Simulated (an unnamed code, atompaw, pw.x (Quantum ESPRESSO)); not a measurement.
## Li (Z = 3): does the PAW (atompaw) potential hold in the solid?

| Property | Result |
| --- | --- |
| Element | Li (Z = 3) |
| Generator | atompaw 4.2.0.5 |
| Type | PAW |
| Functional | PBE |
| Relativity | scalar-relativistic |
| Frozen core | [He] |
| Valence charge | 1 |
| Reference configuration | 2s1 2p0 |
| Partial waves | 2s (bound): rc 3.00 bohr; 2s channel at 0.85 Ry: rc 3.00 bohr; 2p (bound, empty): rc 3.00 bohr; 2p channel at 0.7 Ry: rc 3.00 bohr; 3d channel at 0.05 Ry: rc 3.00 bohr; 3d channel at 2.4 Ry: rc 3.00 bohr |
| Local potential | troulliermartins scheme with l = 3 at 1 Ry, radius 2.90 bohr |
| Core correction | smooth core density matched at 2.20 bohr |
| Augmentation charge | sinc compensation charge, radius 2.60 bohr; PAW radius 3.00 bohr; waves and projectors: custom rrkj vanderbiltortho |

Crystal test: fcc Li in pw.x 7.5, no spin, 13³ k-points, Fermi–Dirac smearing 0.01 Ry, cutoffs 40/400 Ry. The reference is all-electron LAPW (unnamed code) with the same functional, mesh and smearing; V0 and B0 come from Birch–Murnaghan fits to the pressures at five volumes. Errors are pseudo minus all-electron; Δ is the rms difference of the E(V) curves that follow from these fits, minima aligned, over ±6 % about the mean V0. Mesh and smearing are coarse, so the numbers serve the comparison and aren't converged zero-temperature values; the lattice is a test structure that the element need not adopt.

All-electron: a0 = 4.329 Å (V0 = 20.28 Å³/atom), B0 = 13.7 GPa.

**Question.** How far does the potential miss the all-electron equation of state?

**Answer.** mean pressure error (GPa): +0.03; a0 (Å): 4.332; a0 error (%): +0.07; B0 error (%): +0.7; Δ (meV/atom): 0.1.

```json
{"V (Å³/atom)": "19.331", "P all-electron (GPa)": "0.71", "P pseudo (GPa)": "0.75"}
{"V (Å³/atom)": "19.839", "P all-electron (GPa)": "0.31", "P pseudo (GPa)": "0.35"}
{"V (Å³/atom)": "20.348", "P all-electron (GPa)": "-0.05", "P pseudo (GPa)": "-0.02"}
{"V (Å³/atom)": "20.857", "P all-electron (GPa)": "-0.37", "P pseudo (GPa)": "-0.34"}
{"V (Å³/atom)": "21.365", "P all-electron (GPa)": "-0.66", "P pseudo (GPa)": "-0.64"}
```

**Question.** At the middle volume, how do free energy and pressure move when the wave cutoff is lowered (ecutrho held at 400 Ry)?

**Answer.**

| cutoff (Ry) | shift of F (meV/atom) | shift of P (GPa) |
| --- | --- | --- |
| 18 | +0.0 | +0.00 |
| 24 | +0.0 | +0.00 |
| 32 | +0.0 | +0.00 |

Input at the middle volume:

```
&control
  calculation='scf', prefix='x', pseudo_dir='./', outdir='./tmp', tstress=.true., disk_io='low'
/
&system
  ibrav=0, nat=1, ntyp=1, ecutwfc=40, ecutrho=400, nbnd=7,
  occupations='smearing', smearing='fd', degauss=0.01
/
&electrons
  conv_thr=1e-09, mixing_beta=0.4, electron_maxstep=70
/
ATOMIC_SPECIES
Li 1.0 Li.UPF
CELL_PARAMETERS angstrom
  0.00000000 2.16685863 2.16685863
  2.16685863 0.00000000 2.16685863
  2.16685863 2.16685863 0.00000000
ATOMIC_POSITIONS crystal
Li 0.0000 0.0000 0.0000
K_POINTS automatic
13 13 13 0 0 0
```

```bash
pw.x < Li.scf.in > Li.scf.out
```

Lines of the output:

```
Message from routine setup:
     using ibrav=0 with symmetry is DISCOURAGED, use correct ibrav instead
     lattice parameter (alat)  =       5.7909  a.u.
     unit-cell volume          =     137.3151 (a.u.)^3
     number of electrons       =         1.00
     number of Kohn-Sham states=            7
     kinetic-energy cutoff     =      40.0000  Ry
     charge density cutoff     =     400.0000  Ry
     scf convergence threshold =      1.0E-09
     Exchange-correlation= SLA PW PBX PBC
     number of k points=    84  Fermi-Dirac smearing, width (Ry)=  0.0100
     iteration #  1     ecut=    40.00 Ry     beta= 0.40
     total energy              =      -3.84412768 Ry
     estimated scf accuracy    <       0.00005417 Ry
     iteration #  2     ecut=    40.00 Ry     beta= 0.40
     total energy              =      -3.85941868 Ry
     estimated scf accuracy    <       0.00009044 Ry
     iteration #  3     ecut=    40.00 Ry     beta= 0.40
     total energy              =      -3.83941207 Ry
     estimated scf accuracy    <       0.00010666 Ry
     iteration #  4     ecut=    40.00 Ry     beta= 0.40
     total energy              =      -3.84047532 Ry
     estimated scf accuracy    <       0.00002730 Ry
     iteration #  5     ecut=    40.00 Ry     beta= 0.40
     total energy              =      -3.84047200 Ry
     estimated scf accuracy    <       0.00001549 Ry
     iteration #  6     ecut=    40.00 Ry     beta= 0.40
     total energy              =      -3.84047230 Ry
     estimated scf accuracy    <       0.00000152 Ry
     iteration #  7     ecut=    40.00 Ry     beta= 0.40
     total energy              =      -3.84047231 Ry
     estimated scf accuracy    <          2.7E-09 Ry
     iteration #  8     ecut=    40.00 Ry     beta= 0.40
     total energy              =      -3.84047230 Ry
     estimated scf accuracy    <       0.00000017 Ry
     iteration #  9     ecut=    40.00 Ry     beta= 0.40
     total energy              =      -3.84047230 Ry
     estimated scf accuracy    <          1.9E-09 Ry
     iteration # 10     ecut=    40.00 Ry     beta= 0.40
     the Fermi energy is     0.5259 ev
!    total energy              =      -3.84047230 Ry
     estimated scf accuracy    <          1.7E-10 Ry
     smearing contrib. (-TS)   =      -0.00228360 Ry
     convergence has been achieved in  10 iterations
          total   stress  (Ry/bohr**3)                   (kbar)     P=       -0.17
```

The 8 pw.x runs together took about 2 min on one core of a shared server CPU.
